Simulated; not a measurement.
Input

```yaml
crystal:
  lattice:
    - [4.4743545956, 0.0, 0.0]
    - [-2.2371772978, 3.8749047453, 0.0]
    - [0.0, 0.0, 2.5622252265]
  atoms:
    - { symbol: Si, position: [1.0, 0.0, 0.0] }
    - { symbol: Si, position: [0.3333333333, 0.6666666667, 0.5] }
    - { symbol: Si, position: [0.6666666667, 0.3333333333, 0.5] }
hamiltonian:
  xc: pbe
  pseudopotentials:
    kind: paw
    paw:
      Si: "pseudopotentials/Si.paw"
basis:
  ecutwfc: 420
  fft_grid_basis: typed
kpoints:
  mp_grid: { grid: [9, 9, 14], shift: [0, 0, 0] }
magnetization:
  spin_polarized: false
scf:
  occupations: { method: fermi_dirac, width: 0.1 }
  lower_state_search: "off"
output:
  stress: true
```

Output

```
Engine: dft, x86_64-unknown-linux-gnu
Pseudopotentials: kind: paw
Pseudopotential: Si, paw, valence charge 4, recommended cutoff 420 eV (normal) 
Functional definition: PBE
  parameter kappa = 0.804
  parameter beta = 0.06672455060314922
  exchange = pbe_x(kappa = kappa, mu = beta*pi^2/3)
  correlation = pbe_c(beta = beta)
Crystal: 3 atoms, lattice volume = 44.423 Å³
Basis set: ecut = 420 eV, 903 PW (Γ)
Bands: 10, of which v1, the nominal top of the filled ones, is band 6 counted from 1 (5 counted from 0)
Symmetry: 24 space group operations
Space group: P6/mmm (ITA 191), of the structure as read, at distance tolerance 3.5e-5 Å
k-points: 96 of 1134
Non-local potential: Si, projectors of the file, l = 0: 2, l = 1: 2, l = 2: 2
PAW form: soft (Blöchl's): semilocal exchange-correlation on the pseudo side does not see the compensation charge
PAW one-centre angular grid: Si, 110 points (default); XC on 64 Gauss nodes
Initial density: superposition of atomic densities (neutral atoms: chi_scale 0, normalization atom), corrected by the library's trained network
Initial wavefunctions: pseudopotential atomic-orbital guess
Functional: x = pbe(κ = 0.804, μ = 0.2195149727645171), c = pbe(β = 0.06672455060314922)
SCF iter   1: F=—  HF=-1905.964489 eV  |F-HF|=—  |Δ(HF+E_count)|=         —  Δρ=1.91e-3  dr2=1.07e-3  ethr=1.77e-3  ⟨swp⟩=5.2  Hψ=6734  notcnv=0
SCF iter   2: F=—  HF=-1905.964960 eV  |F-HF|=—  |Δ(HF+E_count)|=   4.70e-4  Δρ=1.17e-3  dr2=4.81e-4  ethr=8.95e-6  ⟨swp⟩=1.9  Hψ=1886  notcnv=0
SCF iter   3: F=—  HF=-1905.965056 eV  |F-HF|=—  |Δ(HF+E_count)|=   9.65e-5  Δρ=1.02e-4  dr2=2.03e-6  ethr=4.00e-6  ⟨swp⟩=2.3  Hψ=1505  notcnv=0
SCF iter   4: F=—  HF=-1905.965058 eV  |F-HF|=—  |Δ(HF+E_count)|=   1.69e-6  Δρ=1.76e-5  dr2=7.23e-8  ethr=1.69e-8  ⟨swp⟩=2.6  Hψ=1608  notcnv=0
iter 5 did not close the SCF: its close was put off for the readings that it lacked (scf_convergence_deferred on its scf_iter line)
SCF iter   5: F=-1905.965058 eV  HF=-1905.965058 eV  |F-HF|=1.85e-9  |Δ(HF+E_count)|=   7.64e-8  Δρ=3.44e-6  dr2=6.20e-9  ethr=6.02e-10  ⟨swp⟩=2.5  Hψ=1559  notcnv=0
SCF iter   6: F=-1905.965058 eV  HF=-1905.965058 eV  |F-HF|=7.73e-12  |Δ(HF+E_count)|=  7.31e-10  Δρ=3.51e-7  dr2=4.06e-11  ethr=5.17e-11  ⟨swp⟩=1.8  Hψ=3009  notcnv=0
SCF 1 converged in 6 iterations: F = -1905.965058 eV  dr2 = 4.06e-11
SCF converged after 6 iterations
Free energy (F): -1905.965058 eV
Harris-Foulkes:  -1905.965058 eV  (|F-HF|=7.73e-12)
Internal energy: -1905.926110 eV  (E = F + TS)
E sigma→0 (E₀):  -1905.945584 eV
Entropy (-TS):   -0.038948 eV (-12.983 meV/atom)
Fermi energy:    10.314043 eV
--- Per-component energies (eV) ---
  E_band       = 56.976586
  E_kinetic    = 122.116500
  E_local      = 3.838770  (includes V_loc(G=0)·N_el)
  E_nonlocal   = 76.338519
  E_hartree    = 1.698060
  E_xc         = -167.706479
  E_vxc        = -143.023258  (∫ρ·V_xc dr)
  E_paw        = -1536.447754  (= ΣΔE_a)
  E_vpaw       = -5.690082  (= ΣTr[D̂ρ^β])
  E_aug_tail   = 0.000019  (compensation charges beyond the density's cutoff)
  E_ewald      = -405.763745
  E_smearing   = -0.038948  (= −TS)
  E_closure    = 0.000000  (closes the sum)
  Σ components = -1905.965058   (vs F -1905.965058, Δ=0.00e0)
--- Stress (GPa, compression-positive) ---
       -1.043483       0.000000      -0.000000
        0.000000      -1.043483       0.000000
       -0.000000       0.000000       1.882468
  P = ⅓ Tr σ = -0.0682 GPa (-0.682 kbar)
```

Command:

```sh
dft run input.yaml --threads 1 --pin off --max-ram 3584MiB --backend cpu --events-out ev --progress --plain --runs-dir out
```

On 1 thread of Intel(R) Xeon(R) Platinum 8259CL CPU @ 2.50GHz (Skylake/Cascade Lake) (shared host) this took about 5.6 s of wall time and 4.5 s of CPU time.
